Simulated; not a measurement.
# MoSe2: the cost of one run

Method: DFT PBEsol+D3(BJ), scalar-relativistic, plane waves, PAW.

17 further runs of the same task are left out: 17 set aside as unsound or not needed.

### 1 Starting point

The structure is trigonal, space group R3m (No. 160). The conventional cell has a = 3.292 Å, b = 3.292 Å, c = 19.392 Å, α = 90.00°, β = 90.00°, γ = 120.00°. Mo (site symmetry 3m) is surrounded by 6 Se at 2.49 Å. Around Se (site symmetry 3m) lie 3 Mo at 2.49 Å.

Structure file:

```cif
data_structure
_symmetry_space_group_name_H-M 'R3m:H'
_symmetry_Int_Tables_number 160
_cell_length_a 3.2920
_cell_length_b 3.2920
_cell_length_c 19.3920
_cell_angle_alpha 90.000
_cell_angle_beta 90.000
_cell_angle_gamma 120.000
_cell_volume 182.00
loop_
_atom_site_label
_atom_site_type_symbol
_atom_site_symmetry_multiplicity
_atom_site_Wyckoff_symbol
_atom_site_fract_x
_atom_site_fract_y
_atom_site_fract_z
_atom_site_occupancy
Mo1 Mo 3 a 0.00000 0.00000 0.33330 1
Se1 Se 3 a 0.66667 0.33333 0.08297 1
Se2 Se 3 a 0.33333 0.66667 0.24997 1
```

The structure comes from the Crystallography Open Database.

### 6 Plan of the scan

The energy is mapped over the lattice constants a and c of the conventional cell.

The axes are (1) lattice constant a (and b): 7 values from 3.075 to 3.399 Å; (2) lattice constant c: 7 values from 15.73 to 21.03 Å.

Nothing else is relaxed (fractional coordinates fixed). Energies count from the relaxed crystal. Points are written as (first, second).

(The set-up runs are not shown.)

### 7 Grid point (3.183 Å, 19.26 Å)

input.yaml

```yaml
crystal:
  lattice:
    - [1.59145, 0.9188240859, 6.4212666667]
    - [-1.59145, 0.9188240859, 6.4212666667]
    - [0.0, -1.8376481718, 6.4212666667]
  atoms:
    - { symbol: Mo, position: [0.6668775896, 0.6668775896, 0.6668775896] }
    - { symbol: Se, position: [0.2428569433, 0.2428569433, 0.2428569433] }
    - { symbol: Se, position: [0.4240321338, 0.4240321338, 0.4240321338] }
basis:
  ecutwfc: 420
kpoints:
  mp_grid: { grid: [12, 12, 12] }
hamiltonian:
  xc: pbesol
  pseudopotentials: { kind: paw, paw: { folder: soft_1 } }
  dispersion: d3bj
scf:
  occupations: { method: gaussian, width: 0.05 }
output:
  forces: true
  stress: true
  eigenvalues: true
```

Command:

```console
dft run input.yaml --threads 1 --pin off --max-ram 2048MiB --backend cpu --events-out ev --progress --plain --runs-dir out
```

Q: Estimate wall time and peak memory on 1 thread of Intel Xeon 6975P-C (Granite Rapids), shared host.

About 13 s, with a peak of 0.53 GiB.
